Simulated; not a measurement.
The cell is BiB₂N, ordered on the zincblende lattice (R3m) with 4 atoms a cell; cell and atoms were relaxed with r2SCAN. It is trigonal, R3m (No. 160); conventional cell a = 3.362 Å, c = 16.461 Å, 13.43 Å³ an atom. N is surrounded by 4 B at 1.50–2.00 Å; Bi is surrounded by 4 B at 2.26–2.37 Å and 6 Bi at 3.36 Å; B is surrounded by 3 N at 2.00 Å and 1 Bi at 2.37 Å; B is surrounded by 1 N at 1.50 Å and 3 Bi at 2.26 Å.

```
N Bi B
1.0
     1.68099    0.97052    5.48685
    -1.68099    0.97052    5.48685
     0.00000   -1.94104    5.48685
N Bi B
1 1 2
Direct
  0.00660 0.00660 0.00660
  0.50087 0.50087 0.50087
  0.64504 0.64504 0.64504
  0.09749 0.09749 0.09749
```

The questions ask for values computed with an electronic-structure code on this geometry. All values are calculated for a non-magnetic cell, which may be hypothetical.

Given (8×8×8 mesh): With r2SCAN the bands overlap by 1.50 eV (counted from 1, band 13 peaks at Γ and band 14 bottoms out at F): no gap.

**Question.** What does PBE give for the gap (8×8×8 mesh)?

**Answer.** With PBE the bands overlap by 1.42 eV (counted from 1, band 13 peaks at Γ and band 14 bottoms out at F): no gap.

**Question.** Estimate the gap with PBE+SOC on 8×8×8.

**Answer.** PBE+SOC gives no gap: the lowest nominally empty band dips 0.99 eV below the top of the last filled one (its bottom at F, the top at Γ), so the cell is a metal or semimetal at this level. Spin-orbit coupling itself accounts for +0.43 eV.

**Question.** What do these levels agree on?

**Answer.** No level opens a gap, but no hybrid is among them, and semilocal functionals can close a real gap.

Only the levels marked +SOC include spin-orbit coupling.

Cost: 5 timed runs behind this (inputs of 4 atoms) took 4.2 to 41 s of wall time each (median 19 s), on 2 threads (processor not recorded). Among them: PBE band structure, 4.2 s; r2SCAN single point, 9.3 s; PBE relaxation, 25 s; r2SCAN relaxation, 41 s. The times give a sense of scale, and aren't a controlled comparison. The program was a development build.
